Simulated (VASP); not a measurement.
Runs of VASP 6.6.1 on YSb. The structure is cubic, space group Fm-3m (No. 225). The conventional cell has a = 6.210 Å, b = 6.210 Å, c = 6.210 Å, α = 90.00°, β = 90.00°, γ = 90.00°. Y (site symmetry m-3m) is surrounded by 6 Sb at 3.10 Å. Sb (site symmetry m-3m) has 6 Y at 3.10 Å as nearest neighbours. The cell was built by a generator and needn't be a form met in nature.

```csv
level,cell,k mesh,exchange at q = 0,grid for exact exchange (PRECFOCK),share of exact exchange,screening parameter,mesh quality,gap on the mesh (eV),pressure (GPa)
PBE-based screened hybrid,as given,4 × 4 × 4,truncated,Normal,0.3,0.2078,coarse,none,(a)
HSE06,as given,4 × 4 × 4,truncated,Normal,-,0.2079 1/A,coarse,none,-1.2
PBE,basis.ecutwfc = 500,6 × 6 × 6,-,-,-,-,not flagged,none,0.0
PBE,as given,6 × 6 × 6,-,-,-,-,not flagged,none,0.0
```

Alike in all rows: task single point; potentials or basis VASP PAW PBE potentials, release 64 (Y_sv, Sb); no spin polarisation; cutoff (eV) 520; smearing fermi-dirac 0.02 eV.

Task: Estimate the missing entries.

Result: (a) -1.5.

Caveats: some runs use coarse meshes; the PAW data sets were made with another functional, which shifts forces and pressure a little (some runs).

A k mesh can miss the band edges, and the runs leave out spin-orbit coupling on Sb, Y.

A gap of «none» marks a metal or a gap under the smearing width.

Timing: 4 timed runs behind this (inputs of 2 atoms) took 22 s to 16 min of wall time each, on one MPI rank of Intel Xeon Platinum 8488C (Sapphire Rapids). Of these: PBE single point (2 runs), 22 to 35 s each; HSE06 single point, 13 min. Launch command: `mpirun -np 1 vasp_std > vasp.out`. Each time covers all that its run computed. The hosts were shared with other jobs.
